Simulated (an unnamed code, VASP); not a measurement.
## One calculation of MgB2H, two programs

INCAR

```
PREC     = Accurate       # precision mode
ENCUT    = 600            # plane-wave cutoff, eV
EDIFF    = 1E-6           # SCF threshold, eV
ISMEAR   = 0              # smearing method
SIGMA    = 0.1            # smearing width, eV
LREAL    = False          # projectors in reciprocal space
LASPH    = True           # aspherical terms in the spheres
NELM     = 100            # most SCF steps
ALGO     = Normal         # electronic algorithm
ISIF     = 3              # what is computed and relaxed
LWAVE    = False          # write WAVECAR
LCHARG   = False          # write CHGCAR
GGA      = PE             # functional
IBRION   = 2              # ionic algorithm
NSW      = 90             # ionic steps
EDIFFG   = -0.04          # ionic threshold
```

File KPOINTS:

```
regular mesh
0
Gamma
  6 6 4
```

File POSCAR:

```
MgB2H
1.0
    3.2009203300      0.0000000000      0.0000000000
   -1.6004601600      2.7720783200      0.0000000000
    0.0000000000      0.0000000000      4.7227705400
Mg B H
1 2 1
Direct
    0.0000000000      0.0000000000      0.5000000000
    0.3333333300      0.6666666700      0.0000000000
    0.6666666700      0.3333333300      0.0000000000
    0.0000000000      0.0000000000      0.0000000000
```

Input for the unnamed code:

```yaml
crystal:
  lattice:
    - [3.20092033, 0.0, 0.0]
    - [-1.60046016, 2.77207832, 0.0]
    - [0.0, 0.0, 4.72277054]
  atoms:
    - { symbol: Mg, position: [0.0, 0.0, 0.5] }
    - { symbol: B, position: [0.33333333, 0.66666667, 0.0] }
    - { symbol: B, position: [0.66666667, 0.33333333, 0.0] }
    - { symbol: H, position: [0.0, 0.0, 0.0] }
basis:
  ecutwfc: 420
kpoints:
  mp_grid: { grid: [6, 6, 4] }
hamiltonian:
  xc: pbe
scf:
  occupations: { method: gaussian, width: 0.1 }
  lower_state_search: "off"
output:
  forces: true
  stress: true
  eigenvalues: true
relax:
  adjacent_minimum: "off"
  f_tol: 0.04
  max_steps: 70
  cell: { stress_tol: 0.4 }
```

Alike in both runs: task relaxation of cell and atoms; functional PBE; k mesh 6 × 6 × 4; occupations gaussian, width 0.1 eV; no spin polarisation.

|  | VASP | unnamed code |
| --- | --- | --- |
| version | VASP 6.6.1 | unnamed code |
| potentials or method | VASP PAW PBE potentials, release 64 (Mg, B, H) | scalar-relativistic, plane waves, PAW |
| plane-wave cutoff (eV) | 600 | 420 |
| valence electrons in the cell | 9 | 17 |

VASP gave:

* gap on the k mesh at the Fermi level, each at its own relaxed structure (eV): none
* relaxed volume (Å³/atom): 8.36
* relaxed cell length with the largest relative difference (Å): 4.274
* energy change over the relaxation (meV/atom): -135

Q: Which values does the unnamed code return?

A: gap on the k mesh at the Fermi level, each at its own relaxed structure (eV): none; relaxed volume (Å³/atom): 8.40; relaxed cell length with the largest relative difference (Å): 4.293; energy change over the relaxation (meV/atom): -133.

A gap of «none» marks a metal or a gap that the smearing closes. The two sets of potentials don't hold the same shells in valence.

Caveats: the k mesh is coarse (spacing up to 0.38 Å⁻¹), so the values aren't converged; the volume moved by over 15 % (VASP).

How long it took:

|  | unnamed code | VASP |
| --- | --- | --- |
| wall time | 3.9 s | not given |
| run on | 1 thread | 1 core |
| processor | Intel Xeon Platinum 8488C (Sapphire Rapids) | Intel Xeon 6975P-C (Granite Rapids) |
| launch command | `dft run input.yaml --threads 1 --pin off --max-ram 2048MiB --backend cpu --events-out ev --progress --plain --runs-dir out` | `mpirun -np 1 vasp_std > vasp.out` |

Each time is that of a single run on a shared host, so it is rough. The unnamed code's time covers its whole relaxation, of 5 steps. The unnamed code was a development build. These times show the scale of the cost.
